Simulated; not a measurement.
Stability checks on a candidate for NaNbF6

The structure comes from a generated guess, relaxed at this level; another structure or a mixture of phases may lie lower.

All numbers below come from an electronic-structure code, DFT PBE, scalar-relativistic, plane waves, PAW. Cutoff 420 eV, Γ-centred 6×6×4 mesh (8-atom cell), Gaussian smearing of 0.02 eV, no spin polarisation.

```xyz
8
Lattice="5.7360 0.0000 0.0000 -2.8680 4.9675 0.0000 0.0000 0.0000 5.4387" Properties=species:S:1:pos:R:3 pbc="T T T"
Na    2.8680    1.6558    0.0000
Nb    0.0000    3.3117    2.7193
F     0.0000    4.8000    3.9324
F     1.2889    2.5675    3.9324
F    -1.2889    2.5675    3.9324
F     0.0000    4.8000    1.5063
F     1.2889    2.5675    1.5063
F    -1.2889    2.5675    1.5063
```

The zero of energy is the elements' standard structures at the same level (F₂ as a molecule); no fitted shifts are applied.

Problem. These tests were run: energy against the elements; phonons on a 2×2×1 q mesh. What do they show?

Solution.

| test | result |
| --- | --- |
| energy against the elements | −3.082 eV/atom |
| phonons on a 2×2×1 q mesh | imaginary modes down to 92i cm⁻¹ |

It fails one test: phonons on a 2×2×1 q mesh. So it isn't even a local minimum.

The run for the phonons used a 6×6×4 k mesh.

Wall-clock times, where recorded: PBE single point (8 atoms), 5.4 s; PBE cell relaxation (3 runs, 8 atoms), 26 to 76 s each; PBE phonon run, 22 min. They ran on one thread of Arm Neoverse V1. Each time covers all that its run computed. The hosts were shared, so the times are rough. The program was a development build.
